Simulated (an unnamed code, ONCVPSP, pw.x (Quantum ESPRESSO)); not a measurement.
**From atom to crystal: ONCV potential for B (Z = 5)**

ONCVPSP 4.0.1 input, shortened (lines: element, Z, core and valence counts, functional; n l f; lmax; l rc ep ncon nbas qcut; lloc lpopt rc5 dvloc0; l nproj debl; icmod fcfact rcfact), PBEsol, scalar-relativistic:

```
  B 5.00    1    2  -116133      upf
    1    0    2.00
    2    0    2.00
    2    1    1.00
    2
    0    1.35    0.00    5    8    4.60
    1    2.45    0.00    3    6    7.20
    2    1.90    0.18    4    9    6.00
    4    5    1.15    0.00
    0    2    2.70
    1    2    2.70
    2    2    2.90
    1    0.55    0.00
```

Atomic tests: cutoffs needed: 12 Ha and 53 Ha (the cutoffs (Ha) at which the residual kinetic energy of the hardest occupied pseudo-wave falls to 1 and 0.1 mHa per electron) The cutoffs count occupied waves only; projector 2 of the s channel, the hardest unoccupied one, needs 46 Ha at the loose tolerance.; ghost test: no bound ghost flagged; no localised positive-energy state flagged; largest excitation error: +101 meV (all-electron minus pseudo) for 2s1 2p0, out of 4 test configurations.

Crystal test: fcc B in pw.x 7.5, no spin, 18³ k-points, Fermi–Dirac smearing 0.01 Ry, cutoffs 125/500 Ry. The reference is all-electron LAPW (unnamed code) with the same functional, mesh and smearing; V0 and B0 come from Birch–Murnaghan fits to the pressures at five volumes. Errors are pseudo minus all-electron; Δ is the rms difference of the E(V) curves that follow from these fits, minima aligned, over ±6 % about the mean V0. Mesh and smearing are coarse, so the numbers serve the comparison and aren't converged zero-temperature values; the lattice is a test structure that the element need not adopt.

All-electron: a0 = 2.856 Å (V0 = 5.83 Å³/atom), B0 = 278.7 GPa.

Q: How far does the potential miss the all-electron equation of state?

A: mean pressure error (GPa): -8.10; a0 (Å): 2.827; a0 error (%): -1.01; B0 error (%): +0.2; Δ (meV/atom): 10.7. The largest radius (2.45 bohr) exceeds half the bond length (1.91 bohr), so the spheres overlap, which is one possible source of error among others. This is a poor potential for the solid.

| V (Å³/atom) | P all-electron (GPa) | P pseudo (GPa) |
| --- | --- | --- |
| 5.544 | 15.12 | 5.46 |
| 5.690 | 6.84 | -1.95 |
| 5.836 | -0.51 | -8.53 |
| 5.982 | -7.04 | -14.36 |
| 6.128 | -12.83 | -19.52 |

Q: At the middle volume, how do free energy and pressure move when the wave cutoff is lowered (ecutrho kept at four times it)?

A:

| cutoff (Ry) | shift of F (meV/atom) | shift of P (GPa) |
| --- | --- | --- |
| 56 | +5.4 | -0.11 |
| 75 | +2.2 | +0.16 |
| 100 | +1.7 | +0.04 |

The run at the middle volume (195 k-points, 5 iterations) took about 17 s on one core of a shared host (Intel(R) Xeon(R) Processor @ 2.60GHz, 24 threads, 32 GiB, load 6).
